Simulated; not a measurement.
# TeP: convergence with smearing width

Input of the first run (smearing width 0.3 eV); the others differ in this setting and in those tied to it:

The input input.yaml:

```yaml
crystal:
  lattice:
    - [-2.249218, 2.249218, 3.00083571]
    - [2.249218, -2.249218, 3.00083571]
    - [2.249218, 2.249218, -3.00083571]
  atoms:
    - { symbol: Te, position: [-0.009827, 0.005476, -0.001084] }
    - { symbol: P, position: [0.255781, 0.740464, 0.503918] }
hamiltonian:
  xc: r2scan
  pseudopotentials: { kind: nc, accuracy: stringent }
kpoints:
  mp_grid: { grid: [5, 5, 6] }
scf:
  occupations: { method: methfessel_paxton, width: 0.3 }
output:
  forces: true
  stress: true
  eigenvalues: true
```

Potentials or basis: PseudoDojo stringent (PBE files).

The run is started by

```console
$ dft run input.yaml --threads 2 --pin off --max-ram 5632MiB --backend cpu --events-out ev --progress --plain --runs-dir out
```

The cell isn't the ideal one: atoms moved at random, drawn with an rms of 0.05 Å.

The cell was built by a generator and needn't be a form met in nature.

Hardware: 2 threads of Arm Neoverse V2, on a shared host.

```csv
smearing width,"energy less the tightest run, at zero smearing (meV/atom)",pressure (GPa),largest force (eV/Å),SCF cycles,CPU time (s),peak memory (GiB)
0.3 eV,1.58,3.18,0.192,7,82,1.2
0.2 eV,0.60,3.22,0.184,6,73,1.2
0.15 eV,0.28,3.24,0.181,8,81,1.1
0.1 eV,0.03,3.24,0.183,8,82,1.2
0.05 eV,-0.05,3.24,0.182,7,79,1.1
0.025 eV,-0.02,3.24,0.179,7,79,1.2
0.01 eV,-0.01,3.24,0.179,8,92,1.2
0.005 eV,0.00,3.24,0.179,9,100,1.2
```

Against the tightest run, the energy stays within 1 meV/atom from 0.2 eV on; the pressure stays within 0.1 GPa from 0.3 eV on; the largest force stays within 0.005 eV/Å from 0.2 eV on. Narrower smearing needs a denser k mesh, so at a fixed mesh the narrowest width isn't the most accurate. The tightest run that finished is the yardstick and may itself not be fully converged.

Caveat, for the tightest run too: the meta-GGA runs on potentials made for a GGA; the potentials were made for another functional, which shifts forces and pressure. The run has no spin-orbit coupling, so splittings on Te are missing.
